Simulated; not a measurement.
This is a single-point calculation with a PAW code on Al₂GaN₃ as one 6-atom ordering (P3m1) on the zincblende lattice; the level of theory is HSE06. The cell was relaxed beforehand with r2SCAN.

```yaml
crystal:
  lattice:
    - [3.1202754163, 0.0, 0.0]
    - [-1.5601377082, 2.7022377773, 0.0]
    - [0.0, 0.0, 7.6444075454]
  atoms:
    - { symbol: Al, position: [0.0, 0.0, -0.0026167185] }
    - { symbol: Al, position: [0.6666666667, 0.3333333333, 0.6688199758] }
    - { symbol: Ga, position: [0.3333333333, 0.6666666667, 0.3337842883] }
    - { symbol: "N", position: [0.6666666667, 0.3333333333, 0.9166639002] }
    - { symbol: "N", position: [0.3333333333, 0.6666666667, 0.58969062] }
    - { symbol: "N", position: [0.0, 0.0, 0.2436579342] }
kpoints:
  mp_grid: { grid: [6, 6, 2] }
  band_path:
    path:
      - [0.0, 0.0, 0.0]
      - [0.5, 0.0, 0.0]
      - [0.3333333333, 0.3333333333, 0.0]
      - [0.0, 0.0, 0.5]
      - [0.5, 0.0, 0.5]
      - [0.3333333333, 0.3333333333, 0.5]
    npoints: 1
hamiltonian:
  xc: hse06
scf:
  occupations: { method: fixed }
  n_extra_bands: 5
output:
  forces: true
  stress: true
  eigenvalues: true
```

In the abridged output below, numbers in square brackets stand for lines, or ends of lines, that were taken out.
```
Pseudopotential: Al, paw, valence charge 3, recommended cutoff 420 eV (normal)
Pseudopotential: Ga, paw, valence charge 13, recommended cutoff 420 eV (normal)
Pseudopotential: N, paw, valence charge 5, recommended cutoff 420 eV (normal)
Functional definition: HSE06
  parameter a = 0.25
  parameter omega = 0.11/bohr
  exchange = pbe_x - a*pbe_x_sr(omega) + a*exact_x_sr(omega)
  correlation = pbe_c
Crystal: 6 atoms, lattice volume = 64.456 Å³
[1]
Bands: 22, of which v1, the nominal top of the filled ones, is band 17 counted from 1 (16 counted from 0)
Symmetry: 6 space group operations
Space group: P3m1 (ITA 156)
k-points: 14 of 72 (time reversal used)
Exchange kernel: α = 0.2500, screened, ω = 0.2079 Å⁻¹, Wigner–Seitz truncation, v(0) = 1038.3234 eV·Å³, q-mesh 6×6×2
hybrid outer 1: dexx = +1.466e-2 eV, tail = 3.43e-5 eV
hybrid outer 2: dexx = +6.181e-7 eV, tail = 2.04e-8 eV, Δε = 2.02e-3 eV, ΔF = 2.18e-3 eV/Å
hybrid SCF converged: 2 outer / 12 inner (+3 warm-up)
Free energy (F): -6017.679313 eV
[2]
--- Forces (eV/Å), atoms counted from 1 ---
[3]
--- Stress (GPa, compression-positive) ---
       -0.398447       0.000000       0.000000
        0.000000      -0.398447       0.000000
        0.000000       0.000000      -0.476867
  P = ⅓ Tr σ = -0.4246 GPa (-4.246 kbar)
--- Band table (eV; the first three rows and the last of 14) ---
[4]
```

The rows of the band table are 0: (0, 0, 0) = Γ, 1: (0, 0, -1/2) = A, 2: (0, 1/6, 0), 13: (1/3, 1/3, -1/2) = H.

Problem. What stood in the gaps? They hold the Fermi energy and the band table, the forces, cutoff and plane waves at Γ.

Solution.
```
[1]
Basis set: ecut = 420 eV, 1249 PW (Γ)
[2]
Fermi energy:    7.324665 eV
[3]
  atom   1  Al      0.00000      0.00000      0.00015
  atom   2  Al      0.00000      0.00000      0.05477
  atom   3  Ga      0.00000      0.00000    -0.04799
  atom   4  N       0.00000      0.00000    -0.00738
  atom   5  N       0.00000      0.00000    -0.02438
  atom   6  N       0.00000      0.00000      0.02478
[4]
  k-point 0: bands = […, 6.2443, 6.4786, 6.4786, 7.0419, 7.3247, 7.3247, 11.6449, 14.4609, 15.0502, 18.2090, …]
  k-point 1: bands = […, 6.2012, 6.2012, 6.5513, 6.5513, 7.2916, 7.2916, 12.9170, 13.4878, 15.1317, 18.1067, …]
  k-point 2: bands = […, 5.2115, 5.6985, 5.7713, 6.3603, 6.8738, 6.9487, 13.0815, 14.8759, 15.8983, 17.2884, …]
  k-point 13: bands = […, 3.3639, 3.6687, 3.8030, 4.9497, 4.9952, 5.0615, 14.6816, 14.9683, 15.0680, 17.0207, …]
```
The trailing digits, and the zero of the energies, depend on the potentials and thresholds.

HSE06 gives an indirect gap of 4.25 eV, from Γ to M; the least direct gap is 4.32 eV at Γ. The mean stress, -0.4 GPa, is small, and the program warns that its thresholds are loose for a hybrid's stress. The largest force is 0.05 eV/Å.

Run as `dft run input.yaml --threads 4 --pin off --max-ram 6451MiB --backend cpu --events-out ev --progress --plain --runs-dir out`.

Problem. It ran on 4 threads of Arm Neoverse V1, with other jobs on the host, load about 1.7 per core. About how long did it take, and how much host memory at the peak?

Solution. About 40 s, with a peak of 1.2 GiB.

Spin-unpolarised throughout. Whether this structure exists isn't addressed.

The runs are scalar-relativistic, without spin-orbit coupling.

The meshes of the hybrids are coarse, so their gaps aren't converged to the digits shown.
